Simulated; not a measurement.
An input:

```yaml
crystal:
  lattice:
    - [3.9389848706, 0.0, 0.0]
    - [-1.9694924353, 3.411260963, 0.0]
    - [0.0, 0.0, 2.4099015541]
  atoms:
    - { symbol: Co, position: [0.0, 0.0, 0.0], spin: 1.85 }
    - { symbol: Co, position: [0.3333333333, 0.6666666667, 0.5], spin: 1.929 }
    - { symbol: Co, position: [0.6666666667, 0.3333333333, 0.5], spin: 1.929 }
hamiltonian:
  xc: r2scan
  pseudopotentials:
    kind: paw
    paw:
      Co: "pseudopotentials/Co.paw"
basis:
  ecutwfc: 500
  fft_grid_basis: typed
kpoints:
  mp_grid: { grid: [12, 12, 17], shift: [0, 0, 0] }
magnetization:
  spin_polarized: true
scf:
  occupations: { method: fermi_dirac, width: 0.05 }
```

Terminal output

```
Engine: dft, x86_64-unknown-linux-gnu
Pseudopotentials: kind: paw
Pseudopotential: Co, paw, valence charge 17, recommended cutoff 500 eV (meta_gga) 
Functional definition: r2SCAN
  parameter k0 = 0.174
  parameter k1 = 0.065
  parameter a1 = 4.9479
  exchange = r2scan_x(k0 = k0, k1 = k1, a1 = a1)
  correlation = r2scan_c
Crystal: 3 atoms, lattice volume = 32.382 Å³
Basis set: ecut = 500 eV, 795 PW (Γ), exchange–correlation on 120×120×72 points (64 copies of the dense FFT grid, shifted against one another)
Bands: 35, of which v1, the nominal top of the filled ones, is band 26 counted from 1 (25 counted from 0)
Symmetry: 24 space group operations
Space group: P6/mmm (ITA 191), of the structure as read, at distance tolerance 3.2e-5 Å
Magnetic group: BNS 191.233 (UNI 1463), of the structure as read, at distance tolerance 3.2e-5 Å
k-points: 171 of 2448
Non-local potential: Co, projectors of the file, l = 0: 3, l = 1: 2, l = 2: 3, l = 3: 1
PAW form: soft (Blöchl's): semilocal exchange-correlation on the pseudo side does not see the compensation charge
PAW frozen core: Co, regenerated for the run's functional (the file was generated under x = pbe(κ = 0.804, μ = 0.2195149727645171), c = pbe(β = 0.06672455060314922))
PAW one-centre angular grid: Co, 590 points (default); XC on 160 Gauss nodes
Initial density: superposition of atomic densities (chi_scale 0.1, normalization cell)
Starting moments: Σ|m| = 5.708 μB on 3 of 3 sites
Initial wavefunctions: pseudopotential atomic-orbital guess
Functional: x = r2scan, c = r2scan; τ floored in thin density (d = 2e-4 eV/Å³)
SCF iter   1: F=—  HF=-15392.614303 eV  |F-HF|=—  |Δ(HF+E_count)|=         —  Δρ=1.08e-1 (↑1.16e-2 ↓1.08e-1)  dr2=2.62e0  dr2_τ=2.59e-2  dr2_m=7.55e-1  M=5.637 μB ∫|m|=5.907 μB  β_m=1.00  ethr=3.10e-3  ⟨swp⟩=5.5  Hψ=41944  notcnv=0  defer=4
Mixer restart at iter 1: flushing history
SCF iter   2: F=—  HF=-15392.231874 eV  |F-HF|=—  |Δ(HF+E_count)|=   3.82e-1  Δρ=2.53e-2 (↑9.84e-3 ↓2.53e-2)  dr2=1.82e-1  dr2_τ=2.38e-2  dr2_m=5.21e-2  M=5.567 μB ∫|m|=6.154 μB  β_m=1.00  ethr=3.10e-3  ⟨swp⟩=2.2  Hψ=19644  notcnv=0  defer=837  κ⁻¹=1.0e0(r=1)
SCF iter   3: F=—  HF=-15393.208770 eV  |F-HF|=—  |Δ(HF+E_count)|=         —  Δρ=1.24e-2 (↑1.24e-2 ↓7.96e-3)  dr2=2.73e-2  dr2_τ=1.06e-3  dr2_m=1.10e-2  M=5.591 μB ∫|m|=6.345 μB  β_m=1.00  ethr=3.58e-4  ⟨swp⟩=2.5  Hψ=18398  notcnv=0  defer=844
Mixer restart at iter 3: flushing history
SCF iter   4: F=—  HF=-15393.682592 eV  |F-HF|=—  |Δ(HF+E_count)|=   4.74e-1  Δρ=8.30e-3 (↑6.41e-3 ↓8.30e-3)  dr2=2.28e-2  dr2_τ=6.65e-4  dr2_m=6.70e-4  M=5.540 μB ∫|m|=6.333 μB  β_m=1.00  ethr=5.35e-5  ⟨swp⟩=2.6  Hψ=21287  notcnv=0  defer=785  κ⁻¹=1.0e0(r=1)
SCF iter   5: F=—  HF=-15393.920829 eV  |F-HF|=—  |Δ(HF+E_count)|=   2.38e-1  Δρ=7.23e-3 (↑4.81e-3 ↓7.23e-3)  dr2=1.72e-2  dr2_τ=5.04e-4  dr2_m=7.65e-4  M=5.503 μB ∫|m|=6.315 μB  β_m=1.00  ethr=4.47e-5  ⟨swp⟩=2.0  Hψ=20788  notcnv=0  defer=763  κ⁻¹=1.2e-1(r=2)
SCF iter   6: F=—  HF=-15394.124924 eV  |F-HF|=—  |Δ(HF+E_count)|=   2.04e-1  Δρ=6.47e-3 (↑3.51e-3 ↓6.47e-3)  dr2=1.37e-2  dr2_τ=2.92e-4  dr2_m=1.13e-3  M=5.459 μB ∫|m|=6.289 μB  β_m=1.00  ethr=3.37e-5  ⟨swp⟩=2.1  Hψ=21444  notcnv=0  defer=743  κ⁻¹=4.7e-2(r=3)
SCF iter   7: F=—  HF=-15394.367449 eV  |F-HF|=—  |Δ(HF+E_count)|=   2.43e-1  Δρ=2.77e-3 (↑1.66e-3 ↓2.77e-3)  dr2=4.32e-3  dr2_τ=2.81e-5  dr2_m=1.48e-4  M=5.350 μB ∫|m|=6.217 μB  β_m=1.00  ethr=2.69e-5  ⟨swp⟩=2.5  Hψ=24065  notcnv=0  defer=741  κ⁻¹=4.1e-3(r=4)
SCF iter   8: F=—  HF=-15394.388123 eV  |F-HF|=—  |Δ(HF+E_count)|=   2.07e-2  Δρ=1.34e-3 (↑5.67e-4 ↓1.34e-3)  dr2=1.69e-4  dr2_τ=6.55e-6  dr2_m=2.14e-4  M=5.300 μB ∫|m|=6.172 μB  β_m=1.00  ethr=8.47e-6  ⟨swp⟩=2.0  Hψ=24789  notcnv=0  defer=728  κ⁻¹=1.9e-3(r=5)
SCF iter   9: F=—  HF=-15394.388741 eV  |F-HF|=—  |Δ(HF+E_count)|=   6.18e-4  Δρ=3.37e-4 (↑3.37e-4 ↓3.27e-4)  dr2=1.43e-5  dr2_τ=6.67e-7  dr2_m=1.77e-5  M=5.307 μB ∫|m|=6.176 μB  β_m=1.00  ethr=3.31e-7  ⟨swp⟩=2.0  Hψ=21390  notcnv=0  defer=728  κ⁻¹=2.7e-4(r=6)
SCF iter  10: F=—  HF=-15394.388760 eV  |F-HF|=—  |Δ(HF+E_count)|=   1.93e-5  Δρ=2.84e-4 (↑1.52e-4 ↓2.84e-4)  dr2=2.21e-5  dr2_τ=2.29e-7  dr2_m=3.02e-6  M=5.307 μB ∫|m|=6.174 μB  β_m=1.00  ethr=2.79e-8  ⟨swp⟩=2.0  Hψ=18885  notcnv=0  defer=728  κ⁻¹=5.5e-5(r=7)
SCF iter  11: F=—  HF=-15394.389103 eV  |F-HF|=—  |Δ(HF+E_count)|=   3.43e-4  Δρ=1.18e-4 (↑6.56e-5 ↓1.18e-4)  dr2=1.59e-6  dr2_τ=4.62e-8  dr2_m=1.04e-6  M=5.301 μB ∫|m|=6.168 μB  β_m=1.00  ethr=2.79e-8  ⟨swp⟩=2.1  Hψ=20538  notcnv=0  defer=728  κ⁻¹=1.1e-5(r=8)
SCF iter  12: F=—  HF=-15394.389116 eV  |F-HF|=—  |Δ(HF+E_count)|=   1.31e-5  Δρ=5.51e-5 (↑3.38e-5 ↓5.51e-5)  dr2=3.41e-7  dr2_τ=1.44e-8  dr2_m=2.17e-7  M=5.299 μB ∫|m|=6.165 μB  β_m=1.00  ethr=3.13e-9  ⟨swp⟩=2.1  Hψ=20649  notcnv=0  defer=726  κ⁻¹=9.0e-6(r=8)
SCF iter  13: F=—  HF=-15394.389115 eV  |F-HF|=—  |Δ(HF+E_count)|=   1.58e-6  Δρ=4.35e-5 (↑2.87e-5 ↓4.35e-5)  dr2=3.62e-7  dr2_τ=8.01e-9  dr2_m=1.67e-7  M=5.299 μB ∫|m|=6.165 μB  β_m=1.00  ethr=6.69e-10  ⟨swp⟩=2.0  Hψ=20375  notcnv=0  defer=726  κ⁻¹=6.8e-6(r=8)
SCF iter  14: F=—  HF=-15394.389120 eV  |F-HF|=—  |Δ(HF+E_count)|=   5.40e-6  Δρ=1.02e-5 (↑8.39e-6 ↓1.02e-5)  dr2=2.20e-8  dr2_τ=6.26e-10  dr2_m=5.96e-9  M=5.299 μB ∫|m|=6.165 μB  β_m=1.00  ethr=6.69e-10  ⟨swp⟩=2.0  Hψ=20808  notcnv=0  defer=726  κ⁻¹=3.8e-7(r=8)
SCF iter  15: F=—  HF=-15394.389121 eV  |F-HF|=—  |Δ(HF+E_count)|=   1.13e-6  Δρ=7.73e-6 (↑5.55e-6 ↓7.73e-6)  dr2=4.40e-9  dr2_τ=2.33e-10  dr2_m=8.08e-9  M=5.299 μB ∫|m|=6.165 μB  β_m=1.00  ethr=4.32e-11  ⟨swp⟩=2.1  Hψ=20565  notcnv=0  defer=726  κ⁻¹=1.5e-7(r=8)
SCF iter  16: F=—  HF=-15394.389121 eV  |F-HF|=—  |Δ(HF+E_count)|=   2.78e-7  Δρ=2.70e-6 (↑1.97e-6 ↓2.70e-6)  dr2=2.13e-9  dr2_τ=1.31e-10  dr2_m=1.80e-10  M=5.299 μB ∫|m|=6.165 μB  β_m=1.00  ethr=8.64e-12  ⟨swp⟩=2.5  Hψ=23160  notcnv=0  defer=726  κ⁻¹=2.5e-6(r=8)
SCF iter  17: F=-15394.389121 eV  HF=-15394.389121 eV  |F-HF|=1.85e-8  |Δ(HF+E_count)|=   1.49e-8  Δρ=7.99e-6 (↑1.79e-6 ↓7.99e-6)  dr2=2.66e-8  dr2_τ=1.05e-10  dr2_m=3.19e-9  M=5.299 μB ∫|m|=6.165 μB  ethr=4.18e-12  ⟨swp⟩=1.0  Hψ=34053  notcnv=0
SCF 1 converged in 17 iterations: F = -15394.389121 eV  dr2 = 2.66e-8
this state was not tested for a lower state beside it, because the mixer in use, unlike msr1, does not test its closes by its own steps (another_mixer; see scf.mixing.algorithm and scf.lower_state_search)
SCF converged after 17 iterations
Magnetization: 5.2990 μB (28.1495 up, 22.8505 down)
Absolute magnetization: 6.1699 μB (∫|ρ↑−ρ↓|, with the PAW one-centre terms)
Spin contamination: 0.1868 ħ² per cell (⟨S²⟩ above its minimum at these occupations)
Per-site moments (μB) at R_I (Å): [(1.846912810007084, 0.99408439106625), (1.9302564616291666, 0.938096764833547), (1.9302564616291666, 0.938096764833547)]
Free energy (F): -15394.389121 eV
Harris-Foulkes:  -15394.389121 eV  (|F-HF|=1.85e-8)
Internal energy: -15394.370265 eV  (E = F + TS)
E sigma→0 (E₀):  -15394.379693 eV
Entropy (-TS):   -0.018856 eV (-6.285 meV/atom)
Fermi energy:    18.951724 eV
--- Per-component energies (eV) ---
  E_band       = -801.605089
  E_kinetic    = 1363.223498
  E_local      = -8508.620021  (includes V_loc(G=0)·N_el)
  E_nonlocal   = 1370.071238
  E_hartree    = 3571.944000
  E_xc         = -473.045712
  E_vxc        = -690.039884  (∫ρ·V_xc dr)
  E_paw        = -4572.646856  (= ΣΔE_a)
  E_vpaw       = -1524.299173  (= ΣTr[D̂ρ^β])
  E_aug_tail   = 0.000106  (compensation charges beyond the density's cutoff)
  E_vtau       = 44.179639  (kinetic-family band-sum trace: ∫τ·v_τ [+ j·A + Jᵃ·Aᵃ] dr)
  E_ewald      = -8144.410902
  E_core_change = -0.885619  (= ΣΔE_core)
  E_smearing   = -0.018856  (= −TS)
  E_closure    = -0.000000  (closes the sum)
  Σ components = -15394.389121   (vs F -15394.389121, Δ=0.00e0)
```

Launched by

```sh
dft run input.yaml --threads 1 --pin off --max-ram 3584MiB --backend cpu --events-out ev --progress --plain --runs-dir out
```

On 1 thread of Intel(R) Xeon(R) Platinum 8259CL CPU @ 2.50GHz (Skylake/Cascade Lake) (shared host) this took about 130 s of wall time and 130 s of CPU time.
